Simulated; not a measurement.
Structures of Sc2In: which is lowest?

Plane-wave DFT with scalar-relativistic PAW potentials, cutoff 420 eV, Γ-centred meshes chosen by cell and gap, Gaussian smearing with energies taken to zero width. Every cell was relaxed (cell and atoms) in a run of its own, within the symmetry of its start. Functional: PBE.

Relaxed structures (starts from databases or built by putting these elements on another compound's sites):
A. P4_2/mnm, 6 atoms in the computed cell, a = 6.159 Å, c = 4.880 Å; sites (symmetry × multiplicity) Sc m.2m × 4, In m.mm × 2; start: built
B. Fm-3m, 3 atoms in the computed cell, a = 6.905 Å; sites (symmetry × multiplicity) Sc -43m × 8, In m-3m × 4; start: built
C. P6/mmm, 3 atoms in the computed cell, a = 5.045 Å, c = 3.074 Å; sites (symmetry × multiplicity) Sc -6m2 × 2, In 6/mmm × 1; start: built

Rank them by energy. Could pressure change the order?

| structure | group | E − E(lowest) (meV/atom) | V (Å³/atom) | gap on mesh (eV) |
| --- | --- | --- | --- | --- |
| C | P6/mmm | 0.0 | 22.59 | 0.00 |
| B | Fm-3m | 72 | 27.44 | 0.00 |
| A | P4_2/mnm | 409 | 30.85 | 0.00 |

C is lowest, 72 meV/atom under B. The lowest is also the densest of these, so pressure wouldn't bring one of the others in at first order. Other structures may lie lower than all of these, and vibrations aren't counted.

Run times: 3 timed runs behind this (PBE cell relaxation; inputs of 3 to 6 atoms) needed 37 s to 1.7 min of wall time each, on one thread of Intel Xeon Platinum 8259CL (Skylake/Cascade Lake). Launch command: `dft run input.yaml --threads 1 --pin off --max-ram 2560MiB --backend cpu --events-out ev --progress --plain --runs-dir out`. The hosts were shared, and the program was a development build.
